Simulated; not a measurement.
Input

```yaml
crystal:
  lattice:
    - [2.6388721293, 0.0, 0.0]
    - [0.0, 2.6388721293, 0.0]
    - [0.0, 0.0, 2.6388721293]
  atoms:
    - { symbol: As, position: [0.0, 0.0, 0.0] }
hamiltonian:
  xc: rpbe
  pseudopotentials:
    kind: paw
    paw:
      As: "pseudopotentials/As.paw"
basis:
  ecutwfc: 420
  fft_grid_basis: typed
kpoints:
  mp_grid: { grid: [13, 13, 13], shift: [0, 0, 0] }
magnetization:
  spin_polarized: false
scf:
  occupations: { method: fermi_dirac, width: 0.1 }
  lower_state_search: "off"
output:
  stress: true
```

Terminal output

```
Engine: dft, aarch64-unknown-linux-gnu
Pseudopotentials: kind: paw
Pseudopotential: As, paw, valence charge 15, recommended cutoff 420 eV (normal) 
Functional definition: RPBE
  parameter kappa = 0.804
  parameter beta = 0.06672455060314922
  exchange = rpbe_x(kappa = kappa, mu = beta*pi^2/3)
  correlation = pbe_c(beta = beta)
Crystal: 1 atoms, lattice volume = 18.376 Å³
Basis set: ecut = 420 eV, 365 PW (Γ)
Bands: 12, of which v1, the nominal top of the filled ones, is band 8 counted from 1 (7 counted from 0)
Symmetry: 48 space group operations
Space group: Pm-3m (ITA 221), of the structure as read, at distance tolerance 2.6e-5 Å
k-points: 84 of 2197
Non-local potential: As, projectors of the file, l = 0: 2, l = 1: 2, l = 2: 3, l = 3: 1
PAW form: soft (Blöchl's): semilocal exchange-correlation on the pseudo side does not see the compensation charge
PAW frozen core: As, regenerated for the run's functional, and the local potential with it (the file was generated under x = pbe(κ = 0.804, μ = 0.2195149727645171), c = pbe(β = 0.06672455060314922))
PAW one-centre angular grid: As, 590 points (default); XC on 64 Gauss nodes
Initial density: superposition of atomic densities (neutral atoms: chi_scale 0, normalization atom), corrected by the library's trained network
Initial wavefunctions: pseudopotential atomic-orbital guess
Functional: x = rpbe, c = pbe(β = 0.06672455060314922)
SCF iter   1: F=—  HF=-4861.777972 eV  |F-HF|=—  |Δ(HF+E_count)|=         —  Δρ=1.82e-3  dr2=2.15e-4  ethr=1.77e-3  ⟨swp⟩=5.1  Hψ=6033  notcnv=0
SCF iter   2: F=—  HF=-4861.777879 eV  |F-HF|=—  |Δ(HF+E_count)|=   9.33e-5  Δρ=1.17e-3  dr2=1.05e-4  ethr=1.43e-6  ⟨swp⟩=2.0  Hψ=2294  notcnv=0
SCF iter   3: F=—  HF=-4861.777955 eV  |F-HF|=—  |Δ(HF+E_count)|=   7.65e-5  Δρ=4.40e-4  dr2=1.68e-5  ethr=6.99e-7  ⟨swp⟩=1.9  Hψ=1079  notcnv=0
SCF iter   4: F=—  HF=-4861.777972 eV  |F-HF|=—  |Δ(HF+E_count)|=   1.69e-5  Δρ=2.90e-5  dr2=1.80e-7  ethr=1.12e-7  ⟨swp⟩=2.0  Hψ=1191  notcnv=0
iter 5 did not close the SCF: its close was put off for the readings that it lacked (scf_convergence_deferred on its scf_iter line)
SCF iter   5: F=-4861.777972 eV  HF=-4861.777972 eV  |F-HF|=1.46e-9  |Δ(HF+E_count)|=   8.47e-8  Δρ=4.59e-6  dr2=3.15e-9  ethr=1.20e-9  ⟨swp⟩=2.0  Hψ=1211  notcnv=0
SCF iter   6: F=-4861.777972 eV  HF=-4861.777972 eV  |F-HF|=4.37e-11  |Δ(HF+E_count)|=  7.75e-10  Δρ=4.48e-7  dr2=2.80e-11  ethr=2.10e-11  ⟨swp⟩=1.5  Hψ=2965  notcnv=0
SCF 1 converged in 6 iterations: F = -4861.777972 eV  dr2 = 2.80e-11
SCF converged after 6 iterations
Free energy (F): -4861.777972 eV
Harris-Foulkes:  -4861.777972 eV  (|F-HF|=4.37e-11)
Internal energy: -4861.769603 eV  (E = F + TS)
E sigma→0 (E₀):  -4861.773788 eV
Entropy (-TS):   -0.008369 eV (-8.369 meV/atom)
Fermi energy:    13.207511 eV
--- Per-component energies (eV) ---
  E_band       = -196.081963
  E_kinetic    = 103.848125
  E_local      = -1480.453258  (includes V_loc(G=0)·N_el)
  E_nonlocal   = -671.965995
  E_hartree    = 849.016088
  E_xc         = -79.986293
  E_vxc        = -80.153216  (∫ρ·V_xc dr)
  E_paw        = -1840.223956  (= ΣΔE_a)
  E_vpaw       = 234.610295  (= ΣTr[D̂ρ^β])
  E_aug_tail   = 0.000009  (compensation charges beyond the density's cutoff)
  E_ewald      = -1741.770169
  E_core_change = -0.234155  (= ΣΔE_core)
  E_smearing   = -0.008369  (= −TS)
  E_closure    = 0.000000  (closes the sum)
  Σ components = -4861.777972   (vs F -4861.777972, Δ=0.00e0)
--- Stress (GPa, compression-positive) ---
       12.177660      -0.000000       0.000000
       -0.000000      12.177660       0.000000
        0.000000       0.000000      12.177660
  P = ⅓ Tr σ = 12.1777 GPa (121.777 kbar)
```

Timing: the RPBE equation of state behind this took 0.64 s (wall time) on 2 threads (processor not recorded). The program was a development build.
